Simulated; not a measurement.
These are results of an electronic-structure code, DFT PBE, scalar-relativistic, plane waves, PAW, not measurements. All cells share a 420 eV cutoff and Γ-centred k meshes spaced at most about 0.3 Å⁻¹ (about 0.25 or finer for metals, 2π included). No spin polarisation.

Formation energies are uncorrected and refer to the elements' standard structures at the same level (O₂ as a molecule).

These are static total energies at zero pressure. Larger cells and other orderings weren't all tried, so the list isn't exhaustive. These runs have no spin–orbit coupling, which can matter for Bi. An odd number of electrons in the primitive cell allows no gap without spin; a larger cell or a magnetic state could open one. The cell is a metal run without spin; a magnetic state may lie lower.

A search for BiO3 gave 4 distinct relaxed structures. Coordination counts O atoms around Bi (those within 1.25 times the shortest such distance or 1.15 times the sum of covalent radii). Cells relaxed within their symmetry can be saddle points.

**Question.** What is the best candidate for BiO3?

**Answer.** The one with the ReO3 type, space group Pm-3m (No. 221), reached from: ReO3 type (Pm-3m). It has a = 4.195 Å, 18.5 Å³/atom, no gap on the mesh. Bi is surrounded by 6 O at 2.10 Å; around O lie 2 Bi at 2.10 Å. Its energy over the elements is −0.08 eV/atom. A negative formation energy is needed for stability but isn't enough: competing phases decide. An observed structure of this formula, if there is one, may be missing.

```cif
data_structure
_symmetry_space_group_name_H-M 'Pm-3m'
_symmetry_Int_Tables_number 221
_cell_length_a 4.1954
_cell_length_b 4.1954
_cell_length_c 4.1954
_cell_angle_alpha 90.000
_cell_angle_beta 90.000
_cell_angle_gamma 90.000
_cell_volume 73.84
loop_
_atom_site_label
_atom_site_type_symbol
_atom_site_symmetry_multiplicity
_atom_site_Wyckoff_symbol
_atom_site_fract_x
_atom_site_fract_y
_atom_site_fract_z
_atom_site_occupancy
Bi1 Bi 1 a 0.00000 0.00000 0.00000 1
O1 O 3 d 0.50000 0.00000 0.00000 1
```

**Question.** How much higher is the Pm-3n structure with 10.9 Å³/atom and coordination Bi 12 (reached from: A15 type (Pm-3n))?

**Answer.** 83 meV/atom. It has no gap on its mesh.

**Question.** How much higher is the P4_132 structure with 18.7 Å³/atom and coordination Bi 6 (reached from: 6-connected net, bridging atoms on its edges, bridges bent)?

**Answer.** 18 meV/atom. It has no gap on its mesh.
